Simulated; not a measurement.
## Two states of RbEuSe₂

```
Se Eu Rb
1.0
     4.35823   -0.00490    0.07914
    -2.18336    3.83162    0.05047
    -2.03715    1.46719    8.03098
Se Eu Rb
2 1 1
Direct
  0.24565 0.78714 0.69028
  0.74918 0.16028 0.33052
  0.48938 0.49815 0.51048
  0.96041 0.94423 0.98432
```

The numbers come from plane-wave PAW DFT: r2SCAN, with U_eff = 4.47 eV on Eu f (all-electron-ortho-atomic projectors), 500 eV, 5×5×3 (shifted by 0, 0, 0.5 steps) k points, fermi-dirac occupations (width 0.0978 eV). Nothing was relaxed.

State A: no moments (no spin polarisation). State B: Eu3 up (collinear spin).

Which state is lower, and how do they differ?

State B is lower by 1629.0 meV an atom at zero smearing; in free energy at this smearing B lies -1634.3 meV an atom from A.

```csv
state,free energy (meV/atom),largest moment in a small sphere (μB),net moment (μB/cell),gap on mesh (eV),pressure (GPa),largest force (eV/Å)
A,1634.3,0.00,0.00,1.88,0.3,1.73
B,0.0,6.34,6.04,metal,1.8,1.83
```

Origin: a cell with some sites substituted, so it need not be a known compound. Caveats: the k mesh is coarse if the cell is a metal; atoms or cell far from equilibrium; open f shell without moments; an odd or shifted mesh can miss the band edges, so this level's true gap may be smaller.

Cost: of two timed runs behind this (inputs of 4 atoms), the shorter needed 2.1 min of wall time and the longer 5.1 min, on one thread (processor not recorded). Launch command: `dft run input.yaml --threads 1 --pin off --max-ram 2560MiB --backend cpu --events-out ev --progress --plain --runs-dir out`. The program was a development build.
